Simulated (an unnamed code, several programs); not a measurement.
MgO, CsCl type, relaxed with r2SCAN in the unnamed code (plane waves, PAW): space group Pm-3m (No. 221), cubic; conventional cell a = 2.623 Å, 9.03 Å³ an atom. Mg has 8 O at 2.27 Å; O has 8 Mg at 2.27 Å. The cell was then scaled with its shape and fractional coordinates held. Note: simulated data, non-magnetic, for a generated structure that need not be the stable one.

```tsv
V (Å³/atom)	E (meV/atom)
8.485	17.84
9.027	0.00
9.298	3.79
9.569	14.50
```

(1) Pass a cubic E = c₀ + c₁u + c₂u² + c₃u³, with u = V − 9.095 Å³, through these points.

(2) Where is the minimum, and what bulk modulus follows?

(3) Predict the energy and the pressure at the withheld volume, 8.756 Å³.

Results:

(1) c₀ = 0.24, c₁ = +7.135, c₂ = 53.054, c₃ = -9.7559 (meV and Å³).

(2) dE/du = 0 at u = -0.066, so V₀ = 9.03 Å³. B = V₀ d²E/dV² = 9.03 × (2c₂ + 6c₃u) = 9.03 × 109.974 = 993 meV/Å³, and 1 meV/Å³ is 0.16022 GPa: 159 GPa. A third-order Birch-Murnaghan fit to all five points gives 9.03 Å³ and 158 GPa.

(3) With u = -0.339: E ≈ 4.30 meV and P = −dE/dV ≈ +5.16 GPa. The run gives 4.23 meV and, from its stress, +5.13 GPa.

Timing: 5 of the runs behind this (r2SCAN single point; inputs of 2 atoms) needed 0.72 to 0.83 s of wall time each (median 0.77 s), on 2 threads of Arm Neoverse V2. The hosts were shared, and the unnamed code was a development build.
